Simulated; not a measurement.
Mg3Se4 (P-3m1) at 2 levels of theory

One geometry, relaxed with PBE; plane waves with PAW potentials, scalar-relativistic. No spin polarisation. Gaps are the least over mesh and band path; pressure is positive in compression.

```cif
data_structure
_symmetry_space_group_name_H-M 'P-3m1'
_symmetry_Int_Tables_number 164
_cell_length_a 4.0362
_cell_length_b 4.0362
_cell_length_c 11.2610
_cell_angle_alpha 90.000
_cell_angle_beta 90.000
_cell_angle_gamma 120.000
_cell_volume 158.87
loop_
_atom_site_label
_atom_site_type_symbol
_atom_site_symmetry_multiplicity
_atom_site_Wyckoff_symbol
_atom_site_fract_x
_atom_site_fract_y
_atom_site_fract_z
_atom_site_occupancy
Mg1 Mg 1 a 0.00000 0.00000 0.00000 1
Mg2 Mg 2 d 0.66667 0.33333 0.71830 1
Se1 Se 2 d 0.33333 0.66667 0.86196 1
Se2 Se 2 c 0.00000 0.00000 0.39353 1
```

```csv
level,cutoff (eV),k mesh,gap (eV),pressure (GPa)
PBE,420,12×12×4,0.72,0.0
```

**Question.** What comes out on the same cell with r2SCAN?

**Answer.**
| level | cutoff (eV) | k mesh | gap (eV) | pressure (GPa) |
| --- | --- | --- | --- | --- |
| r2SCAN | 500 | 12×12×4 | 1.23 | -1.3 |

The structure comes from a proposed guess; another structure or a mixture of phases may lie lower.

Wall time of the runs with 7 atoms in the input, where recorded: PBE cell relaxation (2 runs), 22 s to 2.2 min each; PBE single point, 3.4 min; r2SCAN single point, 6.1 min. They ran on one thread of Arm Neoverse V2. This isn't a like-for-like benchmark. The hosts were shared, and the program was a development build.
